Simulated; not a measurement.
# Sn2C and its competing phases

These are results of DFT PBE, scalar-relativistic, plane waves, PAW, not measurements. Settings: cutoff 420 eV, Γ-centred meshes spaced at most about 0.3 Å⁻¹, and about 0.25 Å⁻¹ or finer for metals (2π included), Gaussian smearing. No spin polarisation.

Formation energies are uncorrected and refer to the elements' standard structures at the same level. The references include grey tin.

All energies are static (0 K, no zero-point motion). The reference form of C is held partly by dispersion forces, which this level lacks.

The competitors are the elements and 1 reference phase of this chemical system (from databases or known types: SnC2), relaxed at the same level; other known phases may be missing.

The candidate was reached from: Au2S type (Pn-3m).

Space group Pn-3m:1 (No. 224). a = 5.102 Å, b = 5.102 Å, c = 5.102 Å, α = 90.00°, β = 90.00°, γ = 90.00°
```json
{"atom": "Sn", "site": "4b", "symmetry": ".-3m", "x": "0.2500", "y": "0.2500", "z": "0.2500"}
{"atom": "C", "site": "2a", "symmetry": "-43m", "x": "0.0000", "y": "0.0000", "z": "0.0000"}
```

**Question.** Into what would it decompose?

**Answer.** Its formation energy is 1.226 eV/atom. The lowest competing mixture at this composition is this:

```csv
phase,space group,source,share of atoms,ΔE_f (eV/atom)
Sn,-,element,0.6667,0.000
C,-,element,0.3333,-0.0002
```

The lowest database cell of C (-0.0002) lies slightly below the reference, hence the non-zero entry.

The mixture lies at 0.000 eV/atom, and the candidate lies 1.23 eV/atom above it. The candidate matches no cell in the subsets of the Crystallography Open Database and the Materials Project at hand. A phase this far over the hull is unlikely to be made. It has the cuprite type.
